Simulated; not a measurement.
This Co3Si4Ru structure is the end of a relaxation. The cell was found from a structure generator's guess, not taken from experiment.

Method: DFT PBE, scalar-relativistic, plane waves, PAW. Cutoff 420 eV, Γ-centred mesh, Gaussian smearing, collinear spin.

```
Co Si Ru
1.0
     2.86358    0.00000    0.00000
     0.00000    2.86358    0.00000
     0.00000    0.00000   11.00012
Co Si Ru
3 4 1
Direct
  0.00000 0.00000 0.00000
  0.00000 0.00000 0.24376
  0.00000 0.00000 0.75624
  0.50000 0.50000 0.12175
  0.50000 0.50000 0.36379
  0.50000 0.50000 0.63621
  0.50000 0.50000 0.87825
  0.00000 0.00000 0.50000
```

The zero of energy is the elements' standard structures at the same level; no fitted shifts are applied.

(1) Find its symmetry and describe it.

(2) How far does it lie from the elements in energy?

(3) Is it a metal?

(4) Which magnetic moments does it keep?

Results:

(1) P4/mmm (No. 123). Conventional cell: a = 2.864 Å, c = 11.000 Å. Co on a site of symmetry 4/mmm has 8 Si at 2.43 Å, 2 Co at 2.68 Å and 4 Co at 2.86 Å; Co on a site of symmetry 4mm is surrounded by 8 Si at 2.42–2.43 Å, 1 Co at 2.68 Å, 1 Ru at 2.82 Å and 4 Co at 2.86 Å; Si on its first site has 8 Co at 2.43 Å, 2 Si at 2.66–2.68 Å and 4 Si at 2.86 Å; Ru has 8 Si at 2.52 Å, 2 Co at 2.82 Å and 4 Ru at 2.86 Å; 1 more site not described.

(2) −0.44 eV/atom. A negative formation energy is needed for stability but isn't enough: competing phases decide.

(3) Yes, bands cross the Fermi level on the 14×14×4 mesh.

(4) 0.14 μB per atom net, the space between the atoms included; by site: Co 0.5, 0.3 (×2) μB.

The last run used collinear spin, a 14×14×4 mesh (in the run's order of axes) for its 8-atom cell and Gaussian smearing of 0.10 eV. Another magnetic order may lie lower. Symmetry constrained the relaxation, so the result can be a saddle point.

Wall time of the runs with 8 atoms in the input, where recorded: PBE single point, 27 s; PBE cell relaxation (2 runs), 2.4 to 8 min each. They ran on one thread of Arm Neoverse V2. Launch command: `dft run input.yaml --threads 1 --pin off --max-ram 2560MiB --backend cpu --events-out ev --progress --plain --runs-dir out`. Each time covers all that its run computed. The hosts were shared, and the program was a development build.
